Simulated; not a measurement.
input.yaml

```yaml
crystal:
  lattice:
    - [0.0, 3.2861346735, 3.2861346735]
    - [3.2861346735, 0.0, 3.2861346735]
    - [3.2861346735, 3.2861346735, 0.0]
  atoms:
    - { symbol: Sc, position: [0.125, 0.125, 0.125] }
    - { symbol: Sc, position: [0.875, 0.875, 0.875] }
hamiltonian:
  xc: pbe
  pseudopotentials:
    kind: paw
    paw:
      Sc: "pseudopotentials/Sc.paw"
basis:
  ecutwfc: 420
  fft_grid_basis: typed
kpoints:
  mp_grid: { grid: [14, 14, 14], shift: [0, 0, 0] }
magnetization:
  spin_polarized: false
scf:
  occupations: { method: fermi_dirac, width: 0.1 }
```

Terminal output

```
Engine: dft, x86_64-unknown-linux-gnu
Pseudopotentials: kind: paw
Pseudopotential: Sc, paw, valence charge 11, recommended cutoff 420 eV (normal) 
Functional definition: PBE
  parameter kappa = 0.804
  parameter beta = 0.06672455060314922
  exchange = pbe_x(kappa = kappa, mu = beta*pi^2/3)
  correlation = pbe_c(beta = beta)
Crystal: 2 atoms, lattice volume = 70.972 Å³
Basis set: ecut = 420 eV, 1411 PW (Γ)
Bands: 15, of which v1, the nominal top of the filled ones, is band 11 counted from 1 (10 counted from 0)
Symmetry: 48 space group operations
Space group: Fd-3m (ITA 227), of the structure as read, at distance tolerance 4.1e-5 Å
k-points: 104 of 2744
Non-local potential: Sc, projectors of the file, l = 0: 3, l = 1: 2, l = 2: 3, l = 3: 1
PAW form: soft (Blöchl's): semilocal exchange-correlation on the pseudo side does not see the compensation charge
PAW one-centre angular grid: Sc, 590 points (default); XC on 64 Gauss nodes
Initial density: superposition of atomic densities (neutral atoms: chi_scale 0, normalization atom), corrected by the library's trained network
Initial wavefunctions: pseudopotential atomic-orbital guess
Functional: x = pbe(κ = 0.804, μ = 0.2195149727645171), c = pbe(β = 0.06672455060314922)
SCF iter   1: F=—  HF=-4267.725759 eV  |F-HF|=—  |Δ(HF+E_count)|=         —  Δρ=3.43e-3  dr2=1.32e-2  ethr=1.77e-3  ⟨swp⟩=4.0  Hψ=14428  notcnv=0
automatic band count: the SCF goes on with 19 bands, as 15 were too few: the levels above may hold too much charge
SCF iter   2: F=—  HF=-4267.725745 eV  |F-HF|=—  |Δ(HF+E_count)|=   1.34e-5  Δρ=2.35e-3  dr2=7.08e-3  ethr=6.01e-5  ⟨swp⟩=1.0  Hψ=2808  notcnv=0
SCF iter   3: F=—  HF=-4267.725579 eV  |F-HF|=—  |Δ(HF+E_count)|=   1.66e-4  Δρ=4.43e-4  dr2=3.67e-4  ethr=3.22e-5  ⟨swp⟩=1.9  Hψ=2117  notcnv=0
SCF iter   4: F=—  HF=-4267.725550 eV  |F-HF|=—  |Δ(HF+E_count)|=   2.87e-5  Δρ=1.18e-4  dr2=9.12e-6  ethr=1.67e-6  ⟨swp⟩=2.0  Hψ=2150  notcnv=0
SCF iter   5: F=—  HF=-4267.725558 eV  |F-HF|=—  |Δ(HF+E_count)|=   8.15e-6  Δρ=2.85e-5  dr2=4.38e-7  ethr=4.15e-8  ⟨swp⟩=2.0  Hψ=2331  notcnv=0
SCF iter   6: F=-4267.725559 eV  HF=-4267.725559 eV  |F-HF|=2.10e-8  |Δ(HF+E_count)|=   4.03e-7  Δρ=5.25e-6  dr2=1.47e-8  ethr=4.55e-10  ⟨swp⟩=2.0  Hψ=3606  notcnv=0
SCF 1 converged in 6 iterations: F = -4267.725559 eV  dr2 = 1.47e-8
SCF converged after 6 iterations
Free energy (F): -4267.725559 eV
Harris-Foulkes:  -4267.725559 eV  (|F-HF|=2.10e-8)
Internal energy: -4267.527866 eV  (E = F + TS)
E sigma→0 (E₀):  -4267.626713 eV
Entropy (-TS):   -0.197693 eV (-98.846 meV/atom)
Fermi energy:    5.498231 eV
--- Per-component energies (eV) ---
  E_band       = -426.751732
  E_kinetic    = 519.334294
  E_local      = -2197.273338  (includes V_loc(G=0)·N_el)
  E_nonlocal   = 173.195600
  E_hartree    = 783.613494
  E_xc         = -205.153408
  E_vxc        = -253.650944  (∫ρ·V_xc dr)
  E_paw        = -1913.164616  (= ΣΔE_a)
  E_vpaw       = -235.584950  (= ΣTr[D̂ρ^β])
  E_aug_tail   = 0.000020  (compensation charges beyond the density's cutoff)
  E_ewald      = -1428.079913
  E_smearing   = -0.197693  (= −TS)
  E_closure    = 0.000000  (closes the sum)
  Σ components = -4267.725559   (vs F -4267.725559, Δ=0.00e0)
```

Timing: the run behind this (2 atoms in its input) needed 10 s (wall time) on one thread (processor not recorded). The program was a development build.
